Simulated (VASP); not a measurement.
Set up this calculation in VASP 6.6.1, as the native input.

```
Task                   : work function
Functional             : LDA
Potentials or basis    : VASP PAW LDA potentials, release 64 (Ca_sv, O)
Cutoff                 : 520 eV
k mesh                 : 8 × 6 × 1
Occupations            : gaussian, width 0.03 eV
Spin                   : no spin polarisation
Dipole correction      : yes
Further INCAR settings : ALGO = Normal; EDIFF = 1e-06
```

The structure of CaO lies in POSCAR:

```
CaO                                     
1.0
    3.3359035100      0.0000000000      0.0000000000
    0.0000000000      4.7176800000      0.0000000000
    0.0000000000      0.0000000000     25.6756658200
  Ca              O             
     8     8
Direct
     0.0000000000000000    0.0000000000000000    0.2761634874944984
     0.5000000000000000    0.5000000000000000    0.3353531945045423
     0.0000000000000000    0.0000000000000000    0.4031596016345883
     0.5000000000000000    0.5000000000000000    0.4671680037257310
     0.0000000000000000    0.0000000000000000    0.5328319962742690
     0.5000000000000000    0.5000000000000000    0.5968403983654117
     0.0000000000000000    0.0000000000000000    0.6646468054954577
     0.5000000000000000    0.5000000000000000    0.7238365125055019
     0.0000000000000000    0.5000000000000000    0.2779725805201919
     0.5000000000000000    0.0000000000000000    0.3341781763745919
     0.0000000000000000    0.5000000000000000    0.4041848173947000
     0.5000000000000000    0.0000000000000000    0.4663197758947075
     0.0000000000000000    0.5000000000000000    0.5336802241052924
     0.5000000000000000    0.0000000000000000    0.5958151826052999
     0.0000000000000000    0.5000000000000000    0.6658218236254083
     0.5000000000000000    0.0000000000000000    0.7220274194798082
```

The cell was built by a generator and needn't be a form met in nature.

One way to write it, as run:

INCAR

```
ALGO = Normal
DIPOL = 0.5 0.5 0.500
EDIFF = 1E-6
ENCUT = 520
GGA = CA
IDIPOL = 3
ISIF = 2
ISMEAR = 0
KPAR = 4
LASPH = T
LCHARG = T
LDIPOL = T
LREAL = F
LVACPOTAV = T
LVHAR = T
LWAVE = F
NELM = 60
PREC = Accurate
SIGMA = 0.03
```

KPOINTS

```
k-points
0
Gamma
  8 6 1
```

Potentials or basis: VASP PAW LDA potentials, release 64 (Ca_sv, O).

Command:

```console
$ cat potpaw_LDA.64/Ca_sv/POTCAR potpaw_LDA.64/O/POTCAR > POTCAR
$ mpirun -np 4 vasp_std > vasp.out
```

It gave:

```
Largest force                          : 0.008 eV/Å
Band gap on the k mesh                 : 2.38 eV, direct
Ionisation potential of the upper face : 3.94 eV
```

Wall time 5 min on 4 MPI ranks on Intel(R) Xeon(R) 6975P-C (Granite Rapids), on a shared host, peak memory 0.62 GiB a rank.
